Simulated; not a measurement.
Structure relaxation of VH

Computed with an electronic-structure code, DFT PBE, scalar-relativistic, plane waves, PAW. Cutoff 420 eV, Γ-centred k mesh, Gaussian smearing, no spin polarisation in the final step.

VH was placed on the litharge structure type (P4/nmm, No. 129), with V in place of Pb, H in place of O, at a guessed volume.

```xyz
4
Lattice="2.9042 0.0000 0.0000 0.0000 2.9042 0.0000 0.0000 0.0000 3.6697" Properties=species:S:1:pos:R:3 pbc="T T T"
V     0.0000    1.4521    0.8627
V     1.4521    0.0000    2.8069
H     0.0000    0.0000    0.0000
H     1.4521    1.4521    0.0000
```

Cell and atoms relax at zero pressure; the relaxation can't lower the symmetry of the start. After a coarse first stage the cell is made exact in the group found at 0.06 Å.

Energies over the elements count from the elements' standard structures at the same level (H₂ as a molecule), with no empirical corrections.

Q: What does it relax into?

A: It keeps P4/nmm (No. 129). The result has the litharge (V on Pb sites) structure. Conventional cell: a = 3.153 Å, c = 3.178 Å. V has 4 H at 1.79 Å; H has 4 V at 1.79 Å and 4 H at 2.23 Å.

```cif
data_structure
_symmetry_space_group_name_H-M 'P4/nmm:1'
_symmetry_Int_Tables_number 129
_cell_length_a 3.1525
_cell_length_b 3.1525
_cell_length_c 3.1783
_cell_angle_alpha 90.000
_cell_angle_beta 90.000
_cell_angle_gamma 90.000
_cell_volume 31.59
loop_
_atom_site_label
_atom_site_type_symbol
_atom_site_symmetry_multiplicity
_atom_site_Wyckoff_symbol
_atom_site_fract_x
_atom_site_fract_y
_atom_site_fract_z
_atom_site_occupancy
V1 V 2 c 0.00000 0.50000 0.26589 1
H1 H 2 a 0.00000 0.00000 0.00000 1
```

Q: What are its volume, energy, density and gap?

A: The volume per atom is 7.90 Å³. The density is 5.46 g/cm³, the energy over the elements is -0.18 eV/atom and the gap on the 14×14×14 mesh is 0 eV (a metal).

The final run used a 14×14×14 mesh on its 4-atom cell and 0.10 eV smearing. For metals, differences of a few meV/atom aren't resolved. Symmetry constrained the relaxation, so the result can be a saddle point.

Cost: 3 runs of about 1 core-minutes in all, on Arm Neoverse V2 (shared hosts).